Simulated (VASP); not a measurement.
# AlN: transport in the constant relaxation-time approximation

AlN, F-43m (no. 216), 2 atoms in the cell. PBEsol, Boltzmann transport, constant relaxation time; PAW potentials Al, N (PBE set).

Dense mesh (KPOINTS_ELPH): 50 × 50 × 50.

## Input

INCAR:
```
SYSTEM = AlN
PREC = Accurate
ENCUT = 640
EDIFF = 1E-8
LREAL = .FALSE.
LASPH = .TRUE.
LWAVE = .FALSE.
LCHARG = .FALSE.
ALGO = Normal
NELM = 100
ISMEAR = 0
SIGMA = 0.01
EFERMI = MIDGAP
GGA = PS
ELPH_MODE = TRANSPORT
ELPH_SCATTERING_APPROX = CRTA
TRANSPORT_RELAXATION_TIME = 1E-14
ELPH_ISMEAR = -24
ELPH_SELFEN_TEMPS = 300 500 700 900
ELPH_SELFEN_CARRIER_DEN = -1e19 -1e18 -1e16 1e16 1e18 1e19
TRANSPORT_NEDOS = 5001
ELPH_FERMI_NEDOS = 5001
KPAR = 4
ELPH_NBANDS = 20
```

KPOINTS:
```
Automatic mesh
0
Gamma
  12 12 12
  0 0 0
```

KPOINTS_ELPH:
```
Automatic mesh
0
Gamma
  50 50 50
  0 0 0
```

POSCAR:
```
AlN
1.0
    0.0000000000      2.1839935596      2.1839935596
    2.1839935596      0.0000000000      2.1839935596
    2.1839935596      2.1839935596      0.0000000000
Al N
1 1
Direct
    0.0000000000      0.0000000000      0.0000000000
    0.2500000000      0.2500000000      0.2500000000
```

Commands:
```
cat potpaw_PBE.64/Al/POTCAR potpaw_PBE.64/N/POTCAR > POTCAR
mpirun -np 4 vasp_std > vasp.out
```

## Result

- Electron mobility at 300 K (cm^2/(V s)): 57
- Hole mobility at 300 K (cm^2/(V s)): 14
- Electrons less holes for that mobility (10^18 cm^-3): 0.01
- Holes less electrons for that mobility (10^18 cm^-3): 0.01
- Seebeck coefficient under electron doping at 300 K (uV/K): -843
- Seebeck coefficient under hole doping at 300 K (uV/K): 1128

Transport by carrier density, chemical potential or approximation:

| approximation | T (K) | electrons less holes (cm^-3) | conductivity (S/m) | mobility (cm^2/(V s)) | Seebeck (uV/K) |
|---|---|---|---|---|---|
| CRTA | 300 | -1.00e+19 | 2.2e+03 | 13.7 | 535.8 |
| CRTA | 300 | -1.00e+18 | 220 | 13.7 | 734.0 |
| CRTA | 300 | -1.00e+16 | 2.2 | 13.7 | 1128.2 |
| CRTA | 300 | 1.00e+16 | 9.2 | 57.4 | -842.7 |
| CRTA | 300 | 1.00e+18 | 916 | 57.2 | -446.9 |
| CRTA | 300 | 1.00e+19 | 8.9e+03 | 55.5 | -254.8 |

Limits: Conductivity, mobility and heat conductivity scale with the typed relaxation time, here the same at all temperatures, so the change of scattering with temperature is missing; mobilities and Seebeck coefficients hold at a net 1e+16 electrons or 1e+16 holes per cm3, the lowest densities typed.

VASP 6.6.1 took 188 s on 4 cores (Intel Xeon 6975P-C (Granite Rapids)), a shared host.
